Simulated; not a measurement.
Input for the program (plane-wave DFT, PAW):

```yaml
crystal:
  lattice:
    - [3.0415569136, 0.0, 0.0]
    - [-1.5207784568, 2.6340655542, 0.0]
    - [0.0, 0.0, 32.0]
  atoms:
    - { symbol: W, position: [0.0, 0.0, 0.5] }
    - { symbol: S, position: [0.3333333333, 0.6666666667, 0.5497824584] }
    - { symbol: S, position: [0.6666666667, 0.3333333333, 0.4502175416] }
  periodic: [true, true, false]
basis:
  ecutwfc: 420
kpoints:
  mp_grid: { grid: [15, 15, 1] }
  band_path:
    path:
      - [0, 0, 0]
      - [0.5, 0, 0]
      - [0.333333333333, 0.333333333333, 0]
      - [0, 0, 0]
    npoints: 8
hamiltonian:
  xc: pbe
  dispersion: d3bj
scf:
  occupations: { method: gaussian, width: 0.1 }
output:
  forces: true
  stress: true
  eigenvalues: true
relax:
  adjacent_minimum: "off"
  f_tol: 0.01
  max_steps: 40
```

It can be run as
```bash
dft run input.yaml --threads 1 --pin off --backend cpu --events-out ev --progress --plain --runs-dir out  # memory cap (--max-ram) not shown
```

Computed with DFT PBE+D3(BJ), scalar-relativistic, plane waves, PAW.

Part of what the program printed, abridged (final results; tables in files aren't shown):

```
SCF converged after 3 iterations
Free energy (F): -12191.375755 eV
Harris-Foulkes:  -12191.375755 eV  (|F-HF|=1.27e-9)
Internal energy: -12191.370689 eV  (E = F + TS)
E sigma→0 (E₀):  -12191.373222 eV
Entropy (-TS):   -0.005066 eV (-1.689 meV/atom)
Fermi energy:    -4.916738 eV
--- Per-component energies (eV) ---
  E_band       = -621.988922
  E_kinetic    = 668.765528
  E_local      = -51214.098144  (includes V_loc(G=0)·N_el)
  E_nonlocal   = 57.758048
  E_hartree    = 25208.345494
  E_xc         = -462.727862
  E_vxc        = -415.795188  (∫ρ·V_xc dr)
  E_paw        = -9763.314391  (= ΣΔE_a)
  E_vpaw       = -135.323018  (= ΣTr[D̂ρ^β])
  E_aug_tail   = -0.000062  (compensation charges beyond the density's cutoff)
  E_ewald      = 23314.890237
  E_disp       = -0.989535  (pairwise vdW)
  E_smearing   = -0.005066  (= −TS)
--- Forces (eV/Å), atoms counted from 1 ---
  atom   1  W      0.00000000     0.00000000     0.00000000
  atom   2  S      0.00000000     0.00000000     0.00007575
  atom   3  S      0.00000000     0.00000000    -0.00007575
--- 2D stress c σ (N/m, compression-positive) ---
        4.791976       0.000000       0.000000
        0.000000       4.791976       0.000000
        0.000000       0.000000       0.000000
  P = ½ c Tr σ = 4.7920 N/m
--- Band table (eV; the first three rows and the last of 27) ---
  k-point 0: bands = ["-79.5648", "-43.8636", "-43.6450", "-43.6450", "-20.7301", "-19.3257", "-12.4753", "-8.5802", "-8.4315", "-8.4315", "-6.5041", "-5.3276", "-5.3276", "-4.7024", "-4.7024", "-1.2654", "-1.2654"]
  k-point 1: bands = ["-79.5634", "-43.8595", "-43.6681", "-43.6503", "-20.6417", "-19.2905", "-12.3597", "-9.1151", "-8.3751", "-8.0226", "-6.5367", "-5.8250", "-5.7025", "-4.5736", "-4.3629", "-1.5264", "-1.2909"]
  k-point 2: bands = ["-79.5595", "-43.8477", "-43.7331", "-43.6653", "-20.3841", "-19.1881", "-12.0282", "-9.7292", "-8.2450", "-7.8427", "-7.0898", "-6.2591", "-6.2016", "-4.5366", "-3.9545", "-1.9609", "-1.3100"]
  k-point 26: bands = ["-79.5291", "-44.0057", "-44.0057", "-43.7544", "-17.8309", "-17.8309", "-11.2457", "-11.0712", "-11.0712", "-9.2348", "-9.1158", "-9.1158", "-4.4351", "-4.4351", "-3.1098", "-0.9565", "-0.9565"]
--- Relaxed structure (5 steps of the walk, 5 accepted, 0 SCFs on fresh bases) ---
  F+E_penalty+E_count = -12191.37575471 eV   max|allowed force component| = 7.575e-5 eV/Å
  cell:  # Å, volume = 256.3731 Å³
    - [3.04155691, 0.0, 0.0]
    - [-1.52077845, 2.63406555, 0.0]
    - [0.0, 0.0, 32.0]
  atoms:
    - { symbol: W, position: [0.0, 0.0, 0.5] }
    - { symbol: S, position: [0.33333333, 0.66666666, 0.55194676] }
    - { symbol: S, position: [0.66666666, 0.33333333, 0.44805323] }
```

The relaxation met its thresholds.

Spin–orbit coupling is left out, which can shift energies with elements as heavy as these.

The PBE+D3(BJ) relaxation behind this (3 atoms in its input) needed 37 s of wall time on one thread (processor not recorded). The program was a development build.
